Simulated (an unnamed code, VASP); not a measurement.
# GaSb: VASP beside the unnamed code

```xyz
2
Lattice="0.0245 3.0599 3.0354 3.0599 0.0245 3.0354 3.0844 3.0844 0.0000" Properties=species:S:1:pos:R:3 pbc="T T T"
Ga    0.0000    0.0000    0.0000
Sb    1.5422    1.5422    1.5177
```

Change from the starting cell: strained cell.

Alike in both runs: task relaxation of the atoms; functional r2SCAN; k mesh 8 × 8 × 8; occupations gaussian, width 0.02 eV; no spin polarisation.

```csv
,VASP,unnamed code
version,VASP 6.6.1,unnamed code
potentials or method,"VASP PAW PBE potentials, release 64 (Ga_d, Sb)","scalar-relativistic, plane waves, PAW"
plane-wave cutoff (eV),520,500
valence electrons in the cell,18,28
```

```csv
,VASP,unnamed code,unnamed code less VASP
"gap on the k mesh at the Fermi level, each at its own relaxed structure (eV)",0.45,0.47,+0.015
```

The two sets of potentials don't hold the same shells in valence. The unnamed code warned: «stress_scf_threshold_loose».

Caveats: spin-orbit coupling is left out, which moves the levels of the heavy elements.

Run times:

- unnamed code: 15 s of wall time on 4 threads of an Intel Xeon 6975P-C (Granite Rapids), started by `dft run input.yaml --threads 4 --pin off --max-ram 8192MiB --backend cpu --events-out ev --progress --plain --runs-dir out`.

Each time is that of a single run on a shared host, so it is rough. The unnamed code's time covers its whole relaxation, of 4 steps. The unnamed code was a development build. These times show the scale of the cost.
